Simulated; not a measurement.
# NbMo3S8: vibrational free energy, entropy and heat capacity

All numbers below come from an electronic-structure code, DFT PBE, scalar-relativistic, plane waves, PAW. Cutoff 420 eV, 12×12×2 k-points (Γ-centred), Fermi-Dirac smearing of 0.15 eV. No spin polarisation. Phonons by linear response, acoustic sum rule imposed.

Relaxed structure:
```yaml
crystal:
  lattice:
    - [3.22659, 0.00000, 0.00000]
    - [-1.61329, 2.79431, 0.00000]
    - [0.00000, 0.00000, 30.16607]
  atoms:
    - { symbol: Nb, position: [0.66667, 0.33333, 0.00000] }
    - { symbol: Mo, position: [0.66667, 0.33333, 0.50000] }
    - { symbol: Mo, position: [0.33333, 0.66667, 0.24567] }
    - { symbol: Mo, position: [0.33333, 0.66667, 0.75433] }
    - { symbol: S, position: [0.00000, 0.00000, 0.05318] }
    - { symbol: S, position: [0.00000, 0.00000, 0.55135] }
    - { symbol: S, position: [0.00000, 0.00000, 0.94682] }
    - { symbol: S, position: [0.00000, 0.00000, 0.44865] }
    - { symbol: S, position: [0.00000, 0.00000, 0.29701] }
    - { symbol: S, position: [0.00000, 0.00000, 0.80568] }
    - { symbol: S, position: [0.00000, 0.00000, 0.19432] }
    - { symbol: S, position: [0.00000, 0.00000, 0.70299] }
```

The structure comes from a generated guess, relaxed at this level; another structure or a mixture of phases may lie lower. In a metal, frequencies and elastic constants depend on the k mesh and the smearing, soft modes and shear constants most. The q mesh is coarse, so values between its points are rough. No dispersion correction is applied, so modes and constants that involve weak contacts between layers, chains or molecules come out too soft.

Force constants from linear response on a 3×3×1 q mesh, interpolated to a fine mesh.

Q: What is the zero-point energy per atom?

A: 50.1 meV.

Q: How large are the vibrational entropy and heat capacity at 300 K?

A: S = 2.78 k_B and C_V = 2.57 k_B per atom, 86 % of the Dulong–Petit value.

Q: Tabulate them against temperature.

A:
```tsv
T (K)	F_vib (meV/atom)	S (k_B/atom)	C_V (k_B/atom)
100	48.1	0.66	1.11
200	37.4	1.81	2.17
300	17.5	2.78	2.57
400	-9.9	3.54	2.74
500	-43.2	4.17	2.83
600	-81.4	4.69	2.88
700	-123.8	5.13	2.91
800	-169.8	5.52	2.93
900	-218.9	5.87	2.94
1000	-270.8	6.18	2.95
```

Time and hardware: the PBE phonon run behind this took 72 min of wall time on 4 threads of Intel Xeon at 2.7 GHz, with a peak memory of 5.4 GiB. Launch command: `dft run input.yaml --threads 4 --pin off --max-ram 8192MiB --backend cpu --events-out ev --progress --plain --runs-dir out`. The host was shared, and the program was a development build.
